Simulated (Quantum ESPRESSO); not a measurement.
# CaO (Lime): phonons by linear response, part 3 of 5

Wanted: phonon bands, density of states and zone-centre response of CaO (Lime).

Quantum ESPRESSO 7.5; DFT LDA, scalar-relativistic, plane waves, PseudoDojo norm-conserving pseudopotentials.

So far, highest frequency (cm⁻¹): step 7 (interpolated phonon bands) 571.

## 10. Sum rules set otherwise: a sum rule for molecules or wires on a crystal

This rule also removes rotations, which suits wires and not a crystal; it is tried to see the harm.

dynmat.in

```
&input
   fildyn = 'x.dyn1'
   asr = 'one-dim'
   fileig = 'dynmat.eig'
   lperm = .true.
/
```

Command:

```
> dynmat.x -in dynmat.in > dynmat.out
```

Numbers of over 12 decimals in the logs are rounded to 6 here.

The program printed:

```text
[banner, memory and clock lines left out]
Program DYNMAT v.7.5

     Reading Dynamical Matrix from file x.dyn1
     ...Force constants read
     ...epsilon and Z* read
asr rotation axis in 1D system=    3
     Acoustic Sum Rule: || Z*(ASR) - Z*(orig)|| =    3.363763E+00
     Acoustic Sum Rule: ||dyn(ASR) - dyn(orig)||=    1.464516E-01
     A direction for q was not specified:TO-LO splitting will be absent

     Polarizability (A^3 units)
     multiply by 0.511132 for Clausius-Mossotti correction
         5.942193   -0.000000   -0.000000
        -0.000000    5.942193    0.000000
        -0.000000    0.000000    5.942193

     IR activities are in (D/A)^2/amu units

# mode   [cm-1]    [THz]      IR
    1     -0.00   -0.0000    0.0000
    2     -0.00   -0.0000    0.0000
    3      0.00    0.0000    0.0000
    4      0.00    0.0000    0.0000
    5    290.88    8.7204   11.4150
    6    290.88    8.7204   11.4150

Electronic dielectric permittivity tensor (relative, adimensional)
         3.869324   -0.000000   -0.000000
        -0.000000    3.869324    0.000000
        -0.000000    0.000000    3.869324

 ... with zone-center polar mode contributions
         9.397643   -5.528319    0.000000
        -5.528319    9.397643   -0.000000
         0.000000   -0.000000   14.925962
```

Wall time 0.45 s (1 thread of Arm Neoverse V2, shared host).

The run ended normally, but on settings that are not sound.

The fault: a sum rule for molecules or wires on a crystal; 1 optical mode is projected out to zero frequency, as if it were a rotation, and the static dielectric tensor is spoilt.

For a crystal the rule has to be 'simple' or 'crystal'.

Zone-centre frequencies as printed; negative means imaginary. Modes:

| mode | frequency (cm⁻¹) |
| --- | --- |
| 1 | 0 |
| 2 | 0 |
| 3 | 0 |
| 4 | 0 |
| 5 | 290.9 |
| 6 | 290.9 |

## 11. Sum rules set otherwise (asr no)

Without the rule the raw error of the acoustic modes shows.

dynmat.in

```
&input
   fildyn = 'x.dyn1'
   asr = 'no'
   fileig = 'dynmat.eig'
   lperm = .true.
/
```

Command:

```
> dynmat.x -in dynmat.in > dynmat.out
```

The program printed:

```text
[banner, memory and clock lines left out]
Program DYNMAT v.7.5

     Reading Dynamical Matrix from file x.dyn1
     ...Force constants read
     ...epsilon and Z* read
     A direction for q was not specified:TO-LO splitting will be absent

     Polarizability (A^3 units)
     multiply by 0.511132 for Clausius-Mossotti correction
         5.942193   -0.000000   -0.000000
        -0.000000    5.942193    0.000000
        -0.000000    0.000000    5.942193

     IR activities are in (D/A)^2/amu units

# mode   [cm-1]    [THz]      IR
    1     -0.76   -0.0228    0.0000
    2     -0.76   -0.0228    0.0000
    3     -0.76   -0.0228    0.0000
    4    290.88    8.7202   11.4147
    5    290.88    8.7202   11.4147
    6    290.88    8.7202   11.4147

Electronic dielectric permittivity tensor (relative, adimensional)
         3.869324   -0.000000   -0.000000
        -0.000000    3.869324    0.000000
        -0.000000    0.000000    3.869324

 ... with zone-center polar mode contributions
        14.926021    0.000000   -0.000000
         0.000000   14.926021   -0.000000
        -0.000000   -0.000000   14.926021
```

Wall time 0.44 s (1 thread).

Zone-centre frequencies as printed; negative means imaginary. Modes:

| mode | frequency (cm⁻¹) |
| --- | --- |
| 1 | -0.76 |
| 2 | -0.76 |
| 3 | -0.76 |
| 4 | 290.9 |
| 5 | 290.9 |
| 6 | 290.9 |

Against the first rule no mode moves by more than 0.8 cm⁻¹.

## 12. The LO-TO splitting (1 0 0)

A longitudinal polar mode sets up a macroscopic field that stiffens it; the term hangs on the direction from which q goes to zero.

dynmat.in

```
&input
   fildyn = 'x.dyn1'
   asr = 'simple'
   fileig = 'dynmat.eig'
   q(1) = 1.0
   q(2) = 0.0
   q(3) = 0.0
/
```

Command:

```
> dynmat.x -in dynmat.in > dynmat.out
```

The program printed:

```text
[banner, memory and clock lines left out]
Program DYNMAT v.7.5

     Reading Dynamical Matrix from file x.dyn1
     ...Force constants read
     ...epsilon and Z* read

     Polarizability (A^3 units)
     multiply by 0.511132 for Clausius-Mossotti correction
         5.942193   -0.000000   -0.000000
        -0.000000    5.942193    0.000000
        -0.000000    0.000000    5.942193

     IR activities are in (D/A)^2/amu units

# mode   [cm-1]    [THz]      IR
    1     -0.00   -0.0000    0.0000
    2     -0.00   -0.0000    0.0000
    3     -0.00   -0.0000    0.0000
    4    290.88    8.7204   11.4150
    5    290.88    8.7204   11.4150
    6    571.31   17.1273   11.4150
```

Run time: 0.44 s. Hardware: 1 thread.

Read from the output:

- highest mode moved by the LO-TO term: 571.3 cm⁻¹

Zone-centre frequencies as printed; negative means imaginary. Modes:

| mode | frequency (cm⁻¹) |
| --- | --- |
| 1 | 0 |
| 2 | 0 |
| 3 | 0 |
| 4 | 290.9 |
| 5 | 290.9 |
| 6 | 571.3 |

The field moves one mode, from 291 to 571 cm⁻¹; the others stay.

## 13. The dispersion under another sum rule (asr all)

The sum rule corrects the force constants themselves, so it can shift branches at any wavevector, low ones most.

matdyn.in

```
&input
   asr = 'all'
   flfrc = 'x.fc'
   flfrq = 'x.freq'
   flvec = 'x.modes'
   q_in_band_form = .true.
   q_in_cryst_coord = .true.
/
8
  0.0000000   0.0000000   0.0000000   8  ! GAMMA
  0.0000000   0.5000000   0.5000000   8  ! X
 -0.0000000   0.6250000   0.3750000   1  ! U
 -0.3750000   0.3750000   0.0000000   8  ! K
  0.0000000   0.0000000   0.0000000   8  ! GAMMA
 -0.0000000   0.5000000  -0.0000000   8  ! L
 -0.2500000   0.5000000   0.2500000   8  ! W
  0.0000000   0.5000000   0.5000000   1  ! X
```

Command:

```
> matdyn.x -in matdyn.in > matdyn.out
```

The program printed:

```text
[banner, memory and clock lines left out]
Program MATDYN v.7.5

 mass for atomic type   1 not given; uses mass from file x.fc
 mass for atomic type   2 not given; uses mass from file x.fc

     WARNING: To use asr = 'all' for infrared-active solids, i.e., solids with nonzero
     Born effective charge, one must set read_lr = .true. in the matdyn.x input. Also,
     the flfrc file must have been constructed with write_lr = .true. in the q2r.x input.
     If the system is infrared inactive and you have nonzero Born effective charge due to
     numerical noise, you can ignore this warning.

 Norm of the difference between old and new effective charges:    1.7343e-16

 Huang before:    1   1   1   2,   residual stress:  -1e-16
 Huang before:    1   1   1   3,   residual stress:  -1e-16
 Huang before:    1   1   2   2,   residual stress:  -8e-16
 Huang before:    1   1   2   3,   residual stress:   1e-16
 Huang before:    1   1   3   3,   residual stress:  -4e-16
 Huang before:    1   2   1   3,   residual stress:   0.000000
 Huang before:    1   2   2   2,   residual stress:  -0.000000
 Huang before:    1   2   2   3,   residual stress:   0.000000
 Huang before:    1   2   3   3,   residual stress:   4e-16
 Huang before:    1   3   2   2,   residual stress:   2e-16
 Huang before:    1   3   2   3,   residual stress:   0.000000
 Huang before:    1   3   3   3,   residual stress:  -1e-16
 Huang before:    2   2   2   3,   residual stress:  -0.000000
 Huang before:    2   2   3   3,   residual stress:   4e-16
 Huang before:    2   3   3   3,   residual stress:   1e-16

 Norm of the difference between old and new force-constants:   1.63374e-06

   You are using asr="all", please consider citing C. Lin, S. Ponc\'e and N. Marzari, npj Comput Mater 8, 236 (2022).
```

It took 0.47 s on 1 thread.

At the labelled points the branches move by no more than 0.2 cm⁻¹. The log warns that this rule wants the long-range part of the force constants stored apart (write_lr, read_lr) in a polar crystal, which was not done.

## 14. A changed mass

Force constants don't depend on the masses, so an isotope effect costs no new response.

matdyn.in

```
&input
   asr = 'simple'
   flfrc = 'x.fc'
   flfrq = 'x.freq'
   flvec = 'x.modes'
   q_in_band_form = .true.
   q_in_cryst_coord = .true.
   amass(1) = 40.078
   amass(2) = 31.998
/
8
  0.0000000   0.0000000   0.0000000   8  ! GAMMA
  0.0000000   0.5000000   0.5000000   8  ! X
 -0.0000000   0.6250000   0.3750000   1  ! U
 -0.3750000   0.3750000   0.0000000   8  ! K
  0.0000000   0.0000000   0.0000000   8  ! GAMMA
 -0.0000000   0.5000000  -0.0000000   8  ! L
 -0.2500000   0.5000000   0.2500000   8  ! W
  0.0000000   0.5000000   0.5000000   1  ! X
```

Command:

```
> matdyn.x -in matdyn.in > matdyn.out
```

The program printed:

```text
[banner, memory and clock lines left out]
Program MATDYN v.7.5
```

Run time: 0.46 s. Hardware: 1 thread.

Matdyn.x, sum rule simple. The phonon branches at the labelled points (cm⁻¹):

| point | branch 1 | branch 2 | branch 3 | branch 4 | branch 5 | branch 6 |
| --- | --- | --- | --- | --- | --- | --- |
| Γ | 0 | 0 | 0 | 233 | 233 | 458 |
| halfway | 131 | 131 | 220 | 245 | 245 | 398 |
| X | 181 | 181 | 252 | 252 | 268 | 324 |
| halfway | 187 | 208 | 249 | 266 | 267 | 316 |
| U | 200 | 238 | 261 | 265 | 291 | 296 |
| jump to K | 200 | 238 | 261 | 265 | 291 | 296 |
| halfway | 151 | 158 | 232 | 234 | 252 | 416 |
| Γ | 0 | 0 | 0 | 233 | 233 | 458 |
| halfway | 126 | 126 | 209 | 237 | 237 | 440 |
| L | 190 | 190 | 230 | 230 | 345 | 384 |
| halfway | 206 | 227 | 240 | 241 | 316 | 344 |
| W | 249 | 249 | 251 | 264 | 277 | 277 |
| halfway | 207 | 213 | 260 | 264 | 265 | 310 |
| X | 181 | 181 | 252 | 252 | 268 | 324 |

The phonon branches as a text plot (rows in cm⁻¹):

```
    448 |****                      **********
    429 |    *                   **          **
    410 |                       *              *
    391 |     **              **                **
    372 |       **                                ***
    353 |                   **                   *   *
    334 |         ***                           * ******
    315 |            ****  *                          *      ****
    296 |                *****                 *       ***  *
    277 |          **** ** *                             ***   **
    258 |       *****************            **        **********
    239 |*********      ********************************** **
    219 |     **        *   **                       ****    *
    200 |              * *******            *     *****      **
    181 |    *     ******     ** **             ****           **
    162 |         *             *          *   *
    143 |       **              *            **
    124 |  ** **                 ****       *
    105 |    *                           ***
     86 |                          **
     67 | ***                        *   **
     48 | *                          *  *
     29 |                               *
     10 |*                            **
         Γ           X  U|K            Γ         L        W     X
```

The top of the path falls from 571 to 458 cm⁻¹, a ratio of 0.80; a mode of that atom alone would give 0.71.

## 15. Self-consistent run for the response, volume × 0.97

Bonds stiffen under compression, so frequencies follow the volume; the atoms are not relaxed anew.

scf.in

```
&control
   calculation = 'scf'
   prefix = 'x'
   outdir = './tmp'
   pseudo_dir = './pseudo'
   tprnfor = .true.
   tstress = .true.
/
&system
   ibrav = 2
   celldm(1) = 8.79971163
   nat = 2
   ntyp = 2
   ecutwfc = 92.0
   occupations = 'fixed'
   nbnd = 10
/
&electrons
   conv_thr = 1.0d-12
   mixing_beta = 0.7
   electron_maxstep = 100
/
ATOMIC_SPECIES
 Ca     40.0780  Ca.upf
 O      15.9990  O.upf
ATOMIC_POSITIONS crystal
 Ca     0.000000000   0.000000000   0.000000000
 O      0.500000000   0.500000000   0.500000000
K_POINTS automatic
 8 8 8 0 0 0
```

Command:

```
> OMP_NUM_THREADS=1 mpirun -n 4 pw.x -nk 4 -in scf.in > scf.out
```

The program printed:

```text
[banners, grids, parts of the stress and lines that vanish by symmetry left out]
[banner, memory and clock lines left out]
Program PWSCF v.7.5

[...]
kinetic-energy cutoff     =      92.0000  Ry
     charge density cutoff     =     368.0000  Ry
     scf convergence threshold =      1.0E-12
[...]
Exchange-correlation= SLA  PW   NOGX NOGC
                           (   1   4   0   0   0   0   0)
[...]
48 Sym. Ops., with inversion, found
[...]
number of k points=    29
[...]
End of self-consistent calculation
[...]
highest occupied, lowest unoccupied level (ev):     8.4957   11.9250
!    total energy              =    -110.66656934 Ry
[...]
convergence has been achieved in  14 iterations
[...]
atom    1 type  1   force =     0.00000000    0.00000000    0.00000000
     atom    2 type  2   force =     0.00000000    0.00000000    0.00000000
     Total force =     0.000000     Total SCF correction =     0.000000
[...]
total   stress  (Ry/bohr**3)                   (kbar)     P=       42.04
[...]
XML data file, charge density, pseudopotentials, collected wavefunctions
```

The job ended after 5 s (4 MPI ranks; 20 s of CPU time).

Read from the output:

- volume per atom: 12.62 Å³
- pressure: 4.204 GPa
- gap on the k-mesh: 3.429 eV

[end of part 3 of 5]

[Host names and launcher messages were left out of these logs when they were recorded.]

[Logs are printed without paths, hosts, clocks, repeated set-up lines and the standing remarks that a program may print on its own settings, such as how far it seeks lower states.]

[Hosts, paths, dates, database ids (printed as entryN), source tags and the programs' standing remarks are cut or masked in the printed files.]
